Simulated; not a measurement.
A single-point calculation of AsSb as a puckered monolayer with a PAW code, at the level PBE. The cell was relaxed with r2SCAN and then strained (uniaxial -2.0 % along x, other directions held), with the atoms relaxed again with r2SCAN; k points keep the names of the unstrained zone.

The input:
```yaml
crystal:
  lattice:
    - [4.8146588926, 0.0, 0.0]
    - [0.0, 3.9448011855, 0.0]
    - [0.0, 0.0, 28.6240584356]
  atoms:
    - { symbol: As, position: [0.045369055, 0.0, 0.3738099532] }
    - { symbol: Sb, position: [0.4198120188, 0.5, 0.3802263606] }
    - { symbol: Sb, position: [0.5801879812, 0.5, 0.2835509316] }
    - { symbol: As, position: [0.954630945, 0.0, 0.289967339] }
  periodic: [true, true, false]
kpoints:
  mp_grid: { grid: [6, 6, 1] }
  band_path:
    path:
      - [0.0, 0.0, 0.0]
      - [0.5, 0.0, 0.0]
      - [0.5, 0.5, 0.0]
      - [0.0, 0.5, 0.0]
      - [0.4, 0.0, 0.0]
      - [0.384115, 0.0, 0.0]
    npoints: 1
hamiltonian:
  xc: pbe
scf:
  occupations: { method: fermi_dirac, width: 0.02 }
  n_extra_bands: 5
output:
  forces: true
  stress: true
  eigenvalues: true
```

Command: `dft run input.yaml --threads 4 --pin off --max-ram 5529MiB --backend cpu --events-out ev --progress --plain --runs-dir out`. Wall time 5.9 s on 4 threads of Arm Neoverse V2, on a shared host, load about 0.7 per core; peak host memory 1 GiB.

Output, abridged:
```
Functional definition: PBE
Crystal: 4 atoms, lattice volume = 543.653 Å³
Basis set: ecut = 420 eV, 10655 PW (Γ)
Bands: 35, of which v1, the nominal top of the filled ones, is band 30 counted from 1 (29 counted from 0)
Symmetry: 4 space group operations
Space group: P2/m (ITA 10)
k-points: 16 of 36
preconditioner: auto → Resta (q_TF=auto, 1.890 Å⁻¹)  ε∞=1.8  [insulator: Δε(μ)=0.632 eV  σ=0.020 eV  ℏωp=7.1 eV]
SCF 1 converged in 7 iterations: F = -22680.962950 eV  dr2 = 8.20e-9
NSCF: frozen V_eff on 6 k-points
Free energy (F): -22680.962950 eV
Fermi energy:    -4.030384 eV
--- Per-component energies (eV) ---
  E_band       = -1656.519379
  E_kinetic    = 618.353833
  E_local      = -102497.824771
  E_nonlocal   = -616.951752
  E_hartree    = 50856.137641
  E_xc         = -434.295501
  E_vxc        = -349.315407
  E_paw        = -12819.999560
  E_vpaw       = -523.061386
  E_ewald      = 42213.617148
--- Forces (eV/Å), atoms counted from 1 ---
  atom   1  As    -0.23881      0.00000      0.21707
  atom   2  Sb      0.23994      0.00000      0.16621
  atom   3  Sb    -0.23994      0.00000    -0.16621
  atom   4  As      0.23881      0.00000    -0.21707
--- 2D stress c σ (N/m, compression-positive) ---
        0.908496       0.000000       0.000000
        0.000000       1.340566       0.000000
        0.000000       0.000000       0.000000
  P = ½ c Tr σ = 1.1245 N/m
```

bands.tsv, columns around the gap (it counts bands from 0):
```tsv
# k_distance	band_25	band_26	band_27	band_28	band_29	band_30	band_31	band_32	band_33
# fermi_ev = -4.030384
# [0, 0, 0] at k_distance = 0.000000
# [0.5, 0, 0] at k_distance = 0.652506
# [0.5, 0.5, 0] at k_distance = 1.448894
# [0, 0.5, 0] at k_distance = 2.101400
# [0.4, 0, 0] at k_distance = 3.053620
# [0.384115, 0, 0] at k_distance = 3.074350
# levels_relative_to = fermi_ev
0.000	-3.853	-3.046	-1.932	-1.476	-0.483	0.298	1.650	2.166	2.844
0.653	-2.650	-2.288	-1.632	-0.960	-0.698	0.774	1.137	2.073	2.335
1.449	-4.671	-4.157	-3.786	-2.085	-1.513	1.994	2.073	3.774	4.057
2.101	-3.045	-2.734	-2.078	-1.931	-1.929	0.512	0.786	1.039	1.566
3.054	-2.414	-2.334	-1.630	-1.557	-0.139	0.390	1.432	1.960	1.979
3.074	-2.448	-2.257	-1.752	-1.540	-0.112	0.378	1.451	1.925	1.976
```
In order the rows are Γ, X, S, Y, Γ–X (0.80), Γ–X (0.77).

With PBE the valence top lies at Γ–X (0.77 of the way from Γ) and the conduction bottom at Γ, 0.41 eV higher; the smallest vertical gap, at Γ–X (0.77 of the way from Γ), is 0.49 eV. With the atoms held, the mean in-plane stress is +1.12 N/m (compression positive). The largest force is 0.32 eV/Å.

No spin polarisation. The prototype was imposed, so other structures may be more stable.

No spin-orbit coupling is included; it can move band edges with weight on the heavy atoms by tenths of an eV.
